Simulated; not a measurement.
# Sn-119 Mössbauer parameters in Sn2S3 at a changed volume

Cell: a COD entry, relaxed with PBE at fixed cell and then changed (volume scaled by 0.96, ions relaxed).

```cif
data_Sn2S3
_symmetry_space_group_name_H-M 'Pnma'
_symmetry_Int_Tables_number 62
_cell_length_a 8.7442
_cell_length_b 3.6964
_cell_length_c 13.8305
_cell_angle_alpha 90.000
_cell_angle_beta 90.000
_cell_angle_gamma 90.000
loop_
_atom_site_label
_atom_site_type_symbol
_atom_site_symmetry_multiplicity
_atom_site_Wyckoff_symbol
_atom_site_fract_x
_atom_site_fract_y
_atom_site_fract_z
Sn1 Sn 4 c 0.1681 0.2500 0.9461
Sn5 Sn 4 c 0.4979 0.7500 0.8283
S9 S 4 c 0.2915 0.2500 0.7824
S13 S 4 c 0.9794 0.7500 0.8905
S17 S 4 c 0.3455 0.7500 0.0067
```

One atom of each set is listed.

Computed with an electronic-structure code: DFT, PBE, plane waves and PAW, scalar-relativistic, 420 eV cutoff, Γ-centred 4×9×3 k-points, Fermi–Dirac smearing 0.02 eV.

Isomer shifts (against SnO₂) follow from the electron density at the nucleus, δ = α(ρ − ρ₀), with α = 0.099 mm s⁻¹ a₀³ and ρ₀ = 183191.44 a₀⁻³ from a line fitted to 8 measured compounds at this level of theory (rms miss 0.12 mm/s). ΔE_Q = ½eQV_zz(1 + η²/3)^½ with Q = -0.132 b for the 23.9 keV state.

Sites: Sn1 (4 atoms; 6 S at 2.51–2.60 Å); Sn5 (4 atoms; 6 S at 2.66–3.24 Å; also 2 S at 3.51 Å).

```tsv
component	δ (mm/s)	|ΔE_Q| (mm/s)
A	1.12	0.17
B	3.54	1.05
```

(1) Which site most likely gives which simulated component?

## Answers

(1) By the calculation, A is Sn1, B is Sn5. The shift of Sn1 is between ionic Sn(IV) and covalent tin. The shift of Sn5 is typical of Sn(II), and the large splitting points to a stereochemically active lone pair.

Without spin–orbit coupling (the program notes it for Sn) the gradients can shift by some per cent, and by up to a factor of two, as the program warns. With a gap of 0.4 eV on this mesh, the gradients can still move by some per cent as the k-mesh gets denser. Shifts outside the range of the fitted compounds (-0.5 to 3.2 mm/s for Sn) are extrapolations.

The relaxation (6 steps) took 2.4 min of wall time (9.3 min of CPU time) and 2.1 GiB at its peak, on 4 threads of Arm Neoverse V1 (aarch64; 8 cores open to the job, memory cap 8.0 GiB, no GPU), a shared host with a load of 0.6 a core.
